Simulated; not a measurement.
**What relativity does to HgPd (Potarite)**

```xyz
2
Lattice="3.0798 0.0000 0.0000 0.0000 3.0798 0.0000 0.0000 0.0000 3.7973" Properties=species:S:1:pos:R:3 pbc="T T T"
Hg    0.0000    0.0000    0.0000
Pd    1.5399    1.5399    1.8987
```

The cell comes from a relaxation on PAW files under the same functional, begun from a database entry that needn't be the ground state.

All-electron LAPW under PBE, with a Γ-centred 14×14×11 k mesh, Fermi–Dirac smearing of 0.05 eV, no spin polarisation. The basis error target is 0.5 meV/atom. The same cell is solved at each level of relativity (Schrödinger's equation, the scalar-relativistic one, Dirac's), and each level may then relax the cell.

The elements are taken as Hg alpha-Hg, Pd fcc, each relaxed on PAW files under the same functional and computed by the same method as the compound; zero-point and thermal terms are left out. Formation energies keep the scalar-relativistic cells of compound and elements, so at the other levels neither side is at rest.

```json
{"level": "scalar-relativistic", "P at the cell (GPa)": "-0.07", "gap (eV)": "0.00", "ΔE(formation) at the fixed cells (eV/atom)": "-0.183", "relaxed V (Å³/atom)": "18.00"}
{"level": "non-relativistic", "P at the cell (GPa)": "12.18", "gap (eV)": "0.00", "ΔE(formation) at the fixed cells (eV/atom)": "-0.449", "relaxed V (Å³/atom)": "20.00"}
{"level": "with spin–orbit coupling", "P at the cell (GPa)": "?", "gap (eV)": "0.00", "ΔE(formation) at the fixed cells (eV/atom)": "?", "relaxed V (Å³/atom)": "17.86"}
```

Question: Give the missing entry: row "with spin–orbit coupling", column "P at the cell (GPa)".

Answer: -0.97.

Question: Fill in "ΔE(formation) at the fixed cells (eV/atom)" for the row "with spin–orbit coupling".

Answer: -0.218.

Question: Does scalar relativity shrink or swell this crystal?

Answer: It shrinks it by 10.0 % in volume against the non-relativistic cell.

Question: How do the Löwdin populations move when relativity is switched off?

Answer: Hg 6s 1.59 → 1.50, Pd 4d 9.61 → 9.72 electrons an atom. The projections hold only the shells that the free atoms fill, so charge of other character is partly counted to these shells and partly left out.

Time and hardware: 6 timed runs behind this (inputs of 2 atoms) needed 24 s to 11 min of wall time each (median 2.3 min), on 2 threads of AMD EPYC 9R45 (Zen 5). Launch command: `dft run input.yaml --threads 2 --pin off --max-ram 5120MiB --backend cpu --events-out ev --progress --plain --runs-dir out`. The hosts were shared with other jobs. The program was a development build.
